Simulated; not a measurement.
## In₂Ge₂O₃: a bulk modulus from differences

It was reached by relaxing an invented guess, and it needn't be the stable form of this composition.

The calculation used DFT PBE, scalar-relativistic, plane waves, PAW. Settings of the last relaxation (14-atom cell): 420 eV, 6×6×6 k points, Gaussian smearing of 0.02 eV, no spin polarisation.

```
In Ge O
1.0
    -4.33501    4.33501    4.33501
     4.33501   -4.33501    4.33501
     4.33501    4.33501   -4.33501
In Ge O
4 4 6
Cartesian
  4.5012 -0.1662 0.1662
  0.1662 4.5012 -0.1662
  4.1688 4.1688 4.1688
  -0.1662 0.1662 4.5012
  1.6204 1.6204 1.6204
  1.6204 -1.6204 2.7146
  2.7146 1.6204 -1.6204
  -1.6204 2.7146 1.6204
  2.1675 0.7092 0.0000
  0.7092 0.0000 2.1675
  0.0000 2.1675 0.7092
  4.3350 2.1675 -0.7092
  2.1675 -0.7092 4.3350
  -0.7092 4.3350 2.1675
```

The cell was set to several volumes, with shape and atoms relaxed at each where symmetry leaves them free. Pressure is positive in compression, and energies count from the lowest row.

```tsv
row	V (Å³/atom)	P (GPa)	ΔE (meV/atom)	gap on mesh (eV)
1	20.483	1.65	13.3	0.24
2	21.181	?	?	?
3	21.879	0.76	3.1	0.68
4	22.577	0.38	0.8	0.86
5	23.276	0.02	0.0	1.03
6	23.974	-0.37	0.8	1.18
7	24.672	-0.69	3.1	1.32
8	25.603	-1.10	8.3	1.48
```

Question: Find B = −V·ΔP/ΔV from rows 4 and 6 and from rows 1 and 3, and from the two its slope B′ and its value B0 at zero pressure.

Answer: Rows 4 and 6 give −(22.577 + 23.974)/2 × (-0.37 − (0.38))/(23.974 − 22.577) = 12.5 GPa at a mean pressure of 0.01 GPa. Rows 1 and 3 give −(20.483 + 21.879)/2 × (0.76 − (1.65))/(21.879 − 20.483) = 13.5 GPa at a mean pressure of 1.21 GPa. So B′ = (13.5 − 12.5)/(1.21 − (0.01)) = 0.83 and B0 = 12.5 − 0.83 × (0.01) = 12.5 GPa. A third-order Birch–Murnaghan fit to all the energies gives B0 = 12.0 GPa and B′ = 1.2.

Question: Estimate the pressure and energy of row 2.

Answer: From row 5, V0 = 23.276 × (1 + (0.02)/12.5) = 23.313 Å³/atom. Murnaghan's form P = (B0/B′)·[(V0/V)^B′ − 1] gives (12.5/0.83) × [(23.313/21.181)^0.83 − 1] = 1.25 GPa; the computed pressure is 1.17 GPa, so the estimate is off by +0.08 GPa. The work of compression from row 3, with the mean of the two pressures, gives ΔE = 3.1 + (1.25 + 0.76)/2 × (21.879 − 21.181)/160.2 × 1000 = 7.5 meV/atom (1 eV/Å³ = 160.2 GPa); the computed value is 7.2 meV/atom.

Question: Fit the gap against pressure through the other rows and estimate it at the computed pressure of row 2.

Answer: Over the 7 rows the mean pressure is 0.0929 GPa and the mean gap is 0.970 eV. The sums of products of deviations are S_xx = 5.208 and S_xy = -2.346, so the slope is -2.346/5.208 = -0.4505 (r = -1.00, rms misfit 0.02 eV). At 1.17 GPa the line gives 0.970 + (-0.4505) × (1.17 − 0.0929) = 0.48 eV. The computed value is 0.47 eV, so the line is off by +0.01 eV, less than the largest miss among the fitted rows (0.03 eV).

Kohn–Sham gaps at this level usually fall short of measured ones. All volumes keep the k mesh of the relaxed cell. A later test with randomly moved atoms came back to the same energy, though modes that don't fit the test's cell weren't probed.

Wall time of the runs with 14 atoms in the input, where recorded: PBE cell relaxation (2 runs), 25 to 66 s each; PBE relaxation (7 runs), 58 to 88 s each. They ran on one thread of AMD EPYC 9R45 (Zen 5). Launch command: `dft run input.yaml --threads 1 --pin off --max-ram 2560MiB --backend cpu --events-out ev --progress --plain --runs-dir out`. This isn't a like-for-like benchmark. The hosts were shared, and the program was a development build.
